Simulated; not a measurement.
These are results of DFT PBE, scalar-relativistic, plane waves, PAW, and for the lanthanide a 4f-in-core norm-conserving potential, in the program, not measurements. All cells share a 690 eV cutoff and Γ-centred k meshes spaced at most about 0.3 Å⁻¹ (about 0.25 or finer for metals, 2π included). No spin polarisation in the final relaxations.

All energies are static (0 K, no zero-point motion).

Compare these two cells of SmMg₃Al, each relaxed at this level.

A.

```
Sm Mg Al
1.0
     4.08731    0.00000    0.00000
     0.00000    4.08731    0.00000
     0.00000    0.00000    9.44010
Sm Mg Al
1 3 1
Direct
  0.00000 0.00000 0.00000
  0.00000 0.00000 0.33833
  0.00000 0.00000 0.66167
  0.50000 0.50000 0.50000
  0.50000 0.50000 0.00000
```

B.

```
Sm Mg Al
1.0
     5.13857    0.00000    0.00000
     0.00000    5.13857    0.00000
     0.00000    0.00000    5.13857
Sm Mg Al
1 3 1
Direct
  0.50000 0.50000 0.50000
  0.50000 0.00000 0.00000
  0.00000 0.50000 0.00000
  0.00000 0.00000 0.50000
  0.00000 0.00000 0.00000
```

Problem. Which would you expect to be lower, and how large is the difference?

Solution. B is lower, by 221 meV/atom. A has space group P4/mmm (No. 123), 31.5 Å³/atom and no gap on its mesh; B has the antiperovskite type, space group Pm-3m (No. 221), 27.1 Å³/atom and no gap. Counting all near atoms (those within 1.25 times the shortest distance at each site; a plus sign parts nearer from farther groups; a slash parts the counts of unlike sites), A has Sm 4+2, Mg 6/8, Al 4 and B has Sm 12+8, Mg 2, Al 6. The denser one is the lower, and pressure would at first widen the difference. Even the lower one lies +0.30 eV/atom against the reference forms of the elements (uncorrected), so neither is stable at this level. In A, Sm is surrounded by 4 Al at 2.89 Å, 2 Mg at 3.19 Å and 4 Sm at 4.09 Å; Mg on a site of symmetry 4mm is surrounded by 1 Mg at 3.05 Å, 1 Sm at 3.19 Å and 4 Mg at 3.27 Å; around Al lie 4 Sm at 2.89 Å; 1 more site not described. In B, Sm has 12 Mg at 3.63 Å; Mg is surrounded by 2 Al at 2.57 Å, 4 Sm at 3.63 Å and 8 Mg at 3.63 Å; Al has 6 Mg at 2.57 Å. Both come from invented guesses.

Cells relaxed within their symmetry can be saddle points.

The lanthanide is trivalent by construction, without f bands, f moments or other valences.

Timing: of two of the runs behind this (PBE cell relaxation; inputs of 5 atoms), the shorter took 2.1 min of wall time and the longer 4.4 min, on one thread of AMD EPYC (Zen 3). Launch command: `dft run input.yaml --threads 1 --pin off --max-ram 2560MiB --backend cpu --events-out ev --progress --plain --runs-dir out`. The hosts were shared, so the times are rough. The program was a development build.
